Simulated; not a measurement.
Computed with DFT PBE, scalar-relativistic, plane waves, PAW. All cells share a 420 eV cutoff and Γ-centred k meshes spaced about 0.3 Å⁻¹ or finer (0.25 for metals, 2π included). No spin polarisation.

These are static total energies at zero pressure.

Two forms of SnS were relaxed alike.

A. Space group P6_3/mmc (No. 194), hexagonal, a = 4.025 Å, c = 7.260 Å. Around Sn lie 6 S at 2.95 Å; around S lie 6 Sn at 2.95 Å.

B. Space group P6_3/mmc (No. 194), hexagonal, a = 3.987 Å, c = 7.252 Å. Sn has 6 S at 2.93 Å; around S lie 6 Sn at 2.93 Å.

Question: Which placement of the atoms is lower in energy, and by how much?

Answer: A is lower, by 20 meV/atom. The two share one framework of sites and differ in which element sits where. A has the nickel arsenide type, space group P6_3/mmc (No. 194), 25.5 Å³/atom and no gap on its mesh; B has the anti-nickel arsenide type, space group P6_3/mmc (No. 194), 25.0 Å³/atom and no gap. Counting S atoms around Sn (those within 1.25 times the shortest such distance or 1.15 times the sum of covalent radii; the shortest distance is added where it is long for a bond), A and B both have Sn 6 from 2.9 Å. Both come from invented guesses. The lowest form computed isn't among them: it has the rock salt type, space group Fm-3m (No. 225), 25.0 Å³/atom and lies 73 meV/atom below the best shown.

For metals, differences of a few meV/atom aren't resolved. The zero gap of P6_3/mmc at 25.5 Å³/atom, P6_3/mmc at 25.0 Å³/atom may come from the functional, which often closes small gaps.

Run times: 8 of the runs behind this (PBE cell relaxation; inputs of 2 to 4 atoms) needed 7.3 to 48 s of wall time each (median 12 s), on one thread of Arm Neoverse V1. Launch command: `dft run input.yaml --threads 1 --pin off --max-ram 2560MiB --backend cpu --events-out ev --progress --plain --runs-dir out`. The hosts were shared, and the program was a development build.
